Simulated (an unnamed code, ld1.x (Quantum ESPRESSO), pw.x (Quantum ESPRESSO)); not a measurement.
## osmium: does the TM potential hold in the solid?

| Quantity | Value |
| --- | --- |
| Element | Os (Z = 76) |
| Generator | ld1.x (Quantum ESPRESSO) 7.5 |
| Type | norm-conserving Troullier–Martins (Kleinman–Bylander form) |
| Functional | PBEsol |
| Relativity | scalar-relativistic |
| Frozen core | [Xe] 4f14 |
| Valence charge | 8 |
| Reference configuration | 5d6 6s1 6p1 |
| Partial waves | 6s (bound): rc 1.85 bohr; 6p (bound): rc 3.65 bohr; 5d (bound): rc 2.35 bohr; 5f channel at -0.15 Ry: rc 3.70 bohr |
| Local potential | the f channel |
| Core correction | a·sin(br)/r model core, default radius (core density twice the valence density) |

Atomic tests: cutoffs needed: 35 Ry and 60 Ry (the cutoffs (Ry, on a coarse ladder) from which the occupation-weighted sum of valence levels, in a spherical-Bessel basis at the reference potential, stays within 10 and 1 mRy of its value at 400 Ry); ghost test: no extra level below or beside the all-electron valence levels (s, p, d, f tested) (spherical-Bessel basis up to 400 Ry, 20 bohr box); largest excitation error: -26 meV (all-electron minus pseudo) for 5d7 6s1 6p0, out of 7 test configurations.

Crystal test: bcc Os in pw.x 7.5, no spin, 15³ k-points, Fermi–Dirac smearing 0.01 Ry, cutoffs 75/300 Ry. The reference is all-electron LAPW (unnamed code) with the same functional, mesh and smearing; V0 and B0 come from Birch–Murnaghan fits to the pressures at five volumes. Errors are pseudo minus all-electron; Δ is the rms difference of the E(V) curves that follow from these fits, minima aligned, over ±6 % about the mean V0. Mesh and smearing are coarse, so the numbers serve the comparison and aren't converged zero-temperature values; the lattice is a test structure that the element need not adopt.

```json
{"V (Å³/atom)": "13.631", "P all-electron (GPa)": "22.64", "P pseudo (GPa)": "9.02"}
{"V (Å³/atom)": "13.989", "P all-electron (GPa)": "10.78", "P pseudo (GPa)": "-1.41"}
{"V (Å³/atom)": "14.348", "P all-electron (GPa)": "0.50", "P pseudo (GPa)": "-10.44"}
{"V (Å³/atom)": "14.707", "P all-electron (GPa)": "-8.41", "P pseudo (GPa)": "-18.26"}
{"V (Å³/atom)": "15.065", "P all-electron (GPa)": "-16.11", "P pseudo (GPa)": "-25.01"}
```

All-electron: a0 = 3.063 Å (V0 = 14.37 Å³/atom), B0 = 379.8 GPa.

Pseudopotential: mean pressure error (GPa): -11.10; a0 (Å): 3.032; a0 error (%): -1.01; B0 error (%): +1.3; Δ (meV/atom): 36.2. The largest radius (3.70 bohr) exceeds half the bond length (2.51 bohr), so the spheres overlap, which is one possible source of error among others. This is a poor potential for the solid. The logarithmic derivative shows an extra or strongly shifted pseudo pole above the reference energy (s near 0.95 Ry).

Question: At the middle volume, how do free energy and pressure move when the wave cutoff is lowered (ecutrho kept at four times it)?

Answer:

```csv
cutoff (Ry),shift of F (meV/atom),shift of P (GPa)
34,+54.7,-4.13
45,+16.1,-0.12
60,+6.4,-0.31
```

The run at the middle volume (120 k-points, 7 iterations) took about 11 s on one core of a shared host (Neoverse-V2, 96 threads, 742 GiB, load 40).
